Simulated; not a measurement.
Ribbons are cut from the relaxed SiO2 monolayer (P-3m1, bond 1.80 Å, gap on the mesh 6.84 eV); N counts dimer lines (armchair) or zigzag chains, and the edge energy is per length, the mean of both edges over the sheet.

These are results of DFT PBEsol, scalar-relativistic, plane waves, PAW, not measurements.

Cutoff 420 eV, Gaussian smearing of 0.05 eV, energies at zero smearing, symmetry of each start kept, collinear spin where a moment is listed.

| start | atoms | k mesh | edge energy (eV/Å) | period (Å) | gap on the mesh (eV) | highest filled level or Fermi level under vacuum (eV) | size of the moment (μB per cell) |
| --- | --- | --- | --- | --- | --- | --- | --- |
| zigzag, N = 3, edge spins started opposed | 9 | 1×1×20 | 0.327 | 2.601 | 5.19 | 8.30 | 0.00 |
| armchair, N = 5 | 15 | 1×1×7 | 0.535 | 4.605 | 4.33 | - | - |

An odd mesh misses points on the zone edge, so a gap read on it can be too wide.

Edges run without spin may have a lower magnetic state.

Cost: 3 timed runs behind this (PBEsol cell relaxation; inputs of 3 to 15 atoms) needed 1.3 to 59 s of wall time each, on 4 threads of AMD EPYC 9R45 (Zen 5). The hosts were shared, and the program was a development build.
